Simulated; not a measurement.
**Magnetic orders of a VCrO₄ cell**

All numbers below come from DFT PBE, scalar-relativistic, plane waves, PAW. All cells share a 420 eV cutoff and Γ-centred k meshes spaced about 0.3 Å⁻¹ or finer (0.25 for metals, 2π included). Collinear spin where magnetic atoms keep a moment.

The cell below was relaxed from parallel moments. Cell and atoms were then relaxed again from each of the other starts listed; signs follow the order of the atoms, and wave vectors are in units of this cell's reciprocal vectors.

```
V Cr O
1.0
     3.17708   -3.21316    0.00000
     3.17708    3.21316    0.00000
     0.00000    0.00000    2.87777
V Cr O
1 1 4
Direct
  0.00000 0.00000 0.00000
  0.50000 0.50000 0.50000
  0.19725 0.80275 0.50000
  0.80275 0.19725 0.50000
  0.30061 0.30061 0.00000
  0.69939 0.69939 0.00000
```

A. opposed moments in the cell: ↑ ↓ · · · ·
B. parallel moments
C. no spin polarisation

Task: Rank the orders by energy.

Result: A and B end in one state (ferromagnetic moments up to 1.9 μB), which is lowest, 111 meV/atom under the next.

```json
{"start": "B", "ends with": "ferromagnetic", "ΔE (meV/atom)": "0", "largest site moment (μB)": "1.93", "net moment (μB/atom)": "0.50", "V (Å³/atom)": "9.79", "gap on mesh (eV)": "0.00", "group": "Cmmm"}
{"start": "A", "ends with": "ferromagnetic", "ΔE (meV/atom)": "0", "largest site moment (μB)": "1.93", "net moment (μB/atom)": "0.50", "V (Å³/atom)": "9.79", "gap on mesh (eV)": "0.00", "group": "Cmmm"}
{"start": "C", "ends with": "no moments", "ΔE (meV/atom)": "111", "largest site moment (μB)": "0.00", "net moment (μB/atom)": "0.00", "V (Å³/atom)": "9.57", "gap on mesh (eV)": "0.00", "group": "Cmmm"}
```

Only these collinear orders were computed (2 further starts didn't finish or ended in doubt).

In such compounds of Cr and V a zero gap at this level may well be an artefact, since no Hubbard U is applied.

Cost: 3 of the runs behind this (PBE cell relaxation; inputs of 6 atoms) took 83 s to 2.5 min of wall time each, on one thread of Arm Neoverse V2. Launch command: `dft run input.yaml --threads 1 --pin off --max-ram 2560MiB --backend cpu --events-out ev --progress --plain --runs-dir out`. The hosts were shared, so the times are rough. The program was a development build.
